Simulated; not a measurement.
# BaCeO3: how the settings move a calculation

How sensitive is a calculation of BaCeO3 to its settings? A reference run comes first, then one run with altered input.

Method: reference: DFT PBEsol+U, scalar-relativistic, plane waves, PAW.

### Step 1. The system as given

Symmetry: Pm-3m, No. 221, cubic system. Conventional cell: a = 4.392 Å, b = 4.392 Å, c = 4.392 Å, α = 90.00°, β = 90.00°, γ = 90.00°. Around Ba (site symmetry m-3m) lie 12 O at 3.11 Å. Around Ce (site symmetry m-3m) lie 6 O at 2.20 Å. O (site symmetry 4/mmm) has 2 Ce at 2.20 Å and 4 Ba at 3.11 Å as nearest neighbours.

As a file:

```cif
data_structure
_symmetry_space_group_name_H-M 'Pm-3m'
_symmetry_Int_Tables_number 221
_cell_length_a 4.3915
_cell_length_b 4.3915
_cell_length_c 4.3915
_cell_angle_alpha 90.000
_cell_angle_beta 90.000
_cell_angle_gamma 90.000
_cell_volume 84.69
loop_
_atom_site_label
_atom_site_type_symbol
_atom_site_symmetry_multiplicity
_atom_site_Wyckoff_symbol
_atom_site_fract_x
_atom_site_fract_y
_atom_site_fract_z
_atom_site_occupancy
Ba1 Ba 1 a 0.00000 0.00000 0.00000 1
Ce1 Ce 1 b 0.50000 0.50000 0.50000 1
O1 O 3 c 0.00000 0.50000 0.50000 1
```

### Step 2. The reference run

input.yaml reads:

```yaml
crystal:
  lattice:
    - [4.39153935, 0.0, 0.0]
    - [0.0, 4.39153935, 0.0]
    - [0.0, 0.0, 4.39153935]
  atoms:
    - { symbol: Ba, position: [0.0, 0.0, 0.0] }
    - { symbol: Ce, position: [0.5, 0.5, 0.5] }
    - { symbol: O, position: [0.0, 0.5, 0.5] }
    - { symbol: O, position: [0.5, 0.5, 0.0] }
    - { symbol: O, position: [0.5, 0.0, 0.5] }
basis:
  ecutwfc: 420
kpoints:
  mp_grid: { grid: [6, 6, 6] }
hamiltonian:
  xc: pbesol
  hubbard: { sites: [{ species: Ce, l: f, u_eff: 4.5 }] }
scf:
  occupations: { method: gaussian, width: 0.02 }
output:
  forces: true
  stress: true
  eigenvalues: true
relax:
  adjacent_minimum: "off"
  f_tol: 0.005
  max_steps: 80
  cell: { stress_tol: 0.05 }
```

Run with:

```
$ dft run input.yaml --threads 8 --pin off --max-ram 14336MiB --backend cpu --events-out ev --progress --plain --runs-dir out
```

Excerpt of the output:

```text
[...]
Basis set: ecut = 420 eV, 1647 PW (Γ), exchange–correlation on 60×60×60 points (8 copies of the dense FFT grid, shifted against one another)
[...]
k-points: 20 of 216
[...]
SCF iter   1: F=—  HF=-14039.720097 eV  |F-HF|=—  |Δ(HF+E_count)|=         —  Δρ=1.44e-1  dr2=8.44e0  ethr=3.10e-3  ⟨swp⟩=11.2  Hψ=3351  notcnv=0
preconditioner: auto → Resta (q_TF=auto, 2.408 Å⁻¹)  ε∞=4.3  [insulator: Δε(μ)=2.909 eV  Ē_g=13.331 eV  σ=0.020 eV  W_gap=1.00  n_scr=18 (ndim 8)  ℏωp=24.2 eV  f_vac=0.001  D(μ)=0.00/eV (n_scr^D=0)  ε∞_Penn≈4.3]
SCF iter   2: F=—  HF=-14036.495012 eV  |F-HF|=—  |Δ(HF+E_count)|=    3.23e0  Δρ=6.28e-2  dr2=1.11e0  ethr=3.10e-3  ⟨swp⟩=10.7  Hψ=2545  notcnv=0  defer=21
[...]
relax step   1: F+E_penalty+E_count = -14036.20314950 eV  Δ(F+E_penalty+E_count) = +0.000e0 eV  max|allowed force component| = 1.257e-29 eV/Å  Δτ_max = 0.0000 Å  P = +3.109 GPa  Ω = 84.694 Å³  (14 SCF iters, dr2 threshold 1.00e-7 eV, accepted)
[...]
Basis set: ecut = 420 eV, 1743 PW (Γ), exchange–correlation on 60×60×60 points (8 copies of the dense FFT grid, shifted against one another)
[...]
relax step   2: F+E_penalty+E_count = -14036.19828580 eV  Δ(F+E_penalty+E_count) = +4.864e-3 eV  max|allowed force component| = 5.423e-30 eV/Å  Δτ_max = 0.0000 Å  P = -2.405 GPa  Ω = 88.304 Å³  energy of the carried Pulay correction = -1.070e-2 eV  (7 SCF iter
[...]
relax step   3: F+E_penalty+E_count = -14036.21568198 eV  Δ(F+E_penalty+E_count) = -1.740e-2 eV  max|allowed force component| = 4.544e-29 eV/Å  Δτ_max = 0.0000 Å  P = -0.081 GPa  Ω = 86.692 Å³  energy of the carried Pulay correction = -5.979e-3 eV  (6 SCF iter
[...]
relax step   4: F+E_penalty+E_count = -14036.21585259 eV  Δ(F+E_penalty+E_count) = -1.706e-4 eV  max|allowed force component| = 5.387e-30 eV/Å  Δτ_max = 0.0000 Å  P = -0.001 GPa  Ω = 86.639 Å³  energy of the carried Pulay correction = -5.822e-3 eV  (4 SCF iter
[...]
relax step   5: F+E_penalty+E_count = -14036.22221575 eV  Δ(F+E_penalty+E_count) = -6.363e-3 eV  max|allowed force component| = 1.701e-29 eV/Å  Δτ_max = 0.0000 Å  P = +0.121 GPa  Ω = 86.639 Å³  stress off target by 1.21e-1 GPa  SCF on the basis re-selected at 
[...]
relax step   6: F+E_penalty+E_count = -14036.22201075 eV  Δ(F+E_penalty+E_count) = +2.050e-4 eV  max|allowed force component| = 3.787e-30 eV/Å  Δτ_max = 0.0000 Å  P = +0.004 GPa  Ω = 86.718 Å³  energy of the carried Pulay correction = -2.359e-4 eV  (4 SCF iter
[...]
SCF iter   4: F=—  HF=-14036.222189 eV  |F-HF|=—  |Δ(HF+E_count)|=  3.75e-10  Δρ=5.77e-7  dr2=1.86e-10  ethr=2.05e-11  ⟨swp⟩=2.2  Hψ=786  notcnv=0
SCF iter   5: F=-14036.222189 eV  HF=-14036.222189 eV  |F-HF|=0.00e0  |Δ(HF+E_count)|=  1.49e-10  Δρ=2.22e-7  dr2=3.03e-11  ethr=1.00e-12  ⟨swp⟩=5.0  Hψ=2195  notcnv=0
[...]
relax step   7: F+E_penalty+E_count = -14036.22218893 eV  Δ(F+E_penalty+E_count) = -1.782e-4 eV  max|allowed force component| = 7.090e-30 eV/Å  Δτ_max = 0.0000 Å  P = +0.006 GPa  Ω = 86.718 Å³  stress off target by 5.78e-3 GPa  SCF on the basis re-selected at 
[...]
SCF converged after 5 iterations
Free energy (F): -14036.222189 eV
[...]
E sigma→0 (E₀):  -14036.222189 eV
Fermi energy:    10.574437 eV
[...]
  P = ⅓ Tr σ = 0.0058 GPa (0.058 kbar)
[...]
--- Relaxed structure (5 steps of the walk, 5 accepted, 2 SCFs on fresh bases) ---
[...]
```

It took 3.8 s on 8 threads of Intel Xeon 6975P-C (Granite Rapids), shared host; peak memory 0.63 GiB.

### Step 3. Again, with occupations.method fermi_dirac, occupations.width 0.2

input.yaml reads:

```yaml
crystal:
  lattice:
    - [4.4262624545, 0.0, 0.0]
    - [0.0, 4.4262624545, 0.0]
    - [0.0, 0.0, 4.4262624545]
  atoms:
    - { symbol: Ba, position: [0.0, 0.0, 0.0] }
    - { symbol: Ce, position: [0.5, 0.5, 0.5] }
    - { symbol: O, position: [0.0, 0.5, 0.5] }
    - { symbol: O, position: [0.5, 0.5, 0.0] }
    - { symbol: O, position: [0.5, 0.0, 0.5] }
basis:
  ecutwfc: 420
kpoints:
  mp_grid: { grid: [6, 6, 6] }
hamiltonian:
  xc: pbesol
  hubbard: { sites: [{ species: Ce, l: f, u_eff: 4.5 }] }
scf:
  occupations: { method: fermi_dirac, width: 0.2 }
output:
  forces: true
  eigenvalues: true
  stress: true
```

Run with:

```
$ dft run input.yaml --threads 8 --pin off --max-ram 14336MiB --backend cpu --events-out ev --progress --plain --runs-dir out
```

Output, shortened:

```text
Warning: RAYON_NUM_THREADS=8 ignored (pool sized by the plan → 8); use --threads N
Ba: projections on atomic orbitals take those of the free atom [Kr 4d10] 5s2 5p6 6s2, of charge +0.00 (hamiltonian.pseudopotentials.projection_atoms); the dataset's partial waves leave at most 9.7e-6 of an orbital's norm unspanned inside its sphere
Ce: projections on atomic orbitals take those of the free atom [Kr 4d10] 4f1 5s2 5p6 5d1 6s2, of charge +0.00 (hamiltonian.pseudopotentials.projection_atoms); the dataset's partial waves leave at most 1.4e-5 of an orbital's norm unspanned inside its sphere
O: projections on atomic orbitals take those of the free atom [He] 2s2 2p4, of charge +0.00 (hamiltonian.pseudopotentials.projection_atoms); the dataset's partial waves leave at most 1.9e-8 of an orbital's norm unspanned inside its sphere
band count auto-derived: 30, from the close of a first SCF at 25 (N_el = 40.0; filled up to band 20; 25 by the electrons, moments and atoms)
[...]
Pseudopotentials: kind: paw
Pseudopotential: Ba, paw, valence charge 10, recommended cutoff 420 eV (normal), Ba.paw
Pseudopotential: Ce, paw, valence charge 12, recommended cutoff 420 eV (normal), Ce.paw
Pseudopotential: O, paw, valence charge 6, recommended cutoff 420 eV (normal), O.paw
Functional definition: PBEsol
[...]
Crystal: 5 atoms, lattice volume = 86.718 Å³
[...]
E sigma→0 (E₀):  -14036.220644 eV
Entropy (-TS):   -0.003942 eV (-0.788 meV/atom)
Fermi energy:    10.494021 eV
[...]
--- Forces (eV/Å), atoms counted from 1 ---
  atom   1  Ba    -0.00000000    -0.00000000    -0.00000000
  atom   2  Ce     0.00000000    -0.00000000     0.00000000
  atom   3  O      0.00000000     0.00000000     0.00000000
  atom   4  O      0.00000000    -0.00000000    -0.00000000
  atom   5  O      0.00000000    -0.00000000     0.00000000
[...]
--- Band table (eV; the first three rows and the last of 20) ---
  k-point 0: bands = ["-23.8133", "-17.0158", "-6.9202", "-6.9202", "-6.9202", "-6.8791", "-6.8791", "-6.5579", "-2.0718", "-2.0718", "-2.0718", "7.8359", "7.8359", "7.8359", "7.9291", "7.9291", "7.9291", "9.1596", "9.1596", "9.1596", "12.3914", "12.6300", "12.6300", "12.6300", "12.9959"]
[...]
SCF iter   3: F=-14036.222640 eV  HF=-14036.222640 eV  |F-HF|=1.82e-10  |Δ(HF+E_count)|=   1.61e-9  Δρ=5.02e-7  dr2=1.20e-10  ethr=3.01e-11  ⟨swp⟩=2.0  Hψ=1795  notcnv=0
[...]
SCF converged after 15 iterations (12 of them on 25 bands)
Free energy (F): -14036.222640 eV
[...]
E sigma→0 (E₀):  -14036.220543 eV
Entropy (-TS):   -0.004193 eV (-0.839 meV/atom)
Fermi energy:    10.482988 eV
[...]
--- Forces (eV/Å), atoms counted from 1 ---
  atom   1  Ba     0.00000000    -0.00000000    -0.00000000
  atom   2  Ce     0.00000000    -0.00000000     0.00000000
  atom   3  O      0.00000000     0.00000000     0.00000000
[...]
--- Stress (GPa, compression-positive) ---
        0.013751       0.000000       0.000000
        0.000000       0.013751       0.000000
        0.000000       0.000000       0.013751
  P = ⅓ Tr σ = 0.0138 GPa (0.138 kbar)
--- Band table (eV; the first three rows and the last of 20) ---
[...]
Occupation matrices written to <dir>
```

Wall time 1.2 s (8 threads of Intel Xeon 6975P-C (Granite Rapids), shared host); peak memory 0.6 GiB.

Changing the smearing hardly moves the energy: +0.3 meV/atom.

### Step 4. Comparison

| run | ending | energy change | pressure (GPa) | gap (eV) | force (eV/Å) | cycles | time |
| --- | --- | --- | --- | --- | --- | --- | --- |
| reference | converged | 0 | 0.0 | 2.83 | 0.00 | - | 3.8 s (other work) |
| 1: occupations.method fermi_dirac, occupations.width 0.2 | converged | +0.3 meV/atom (σ→0) | 0.0 | 2.83 | 0.00 | 15 | 1.2 s |

Changing the smearing hardly moves the energy: +0.3 meV/atom. The sound run leaves out spin-orbit coupling, which matters for gaps with elements this heavy.
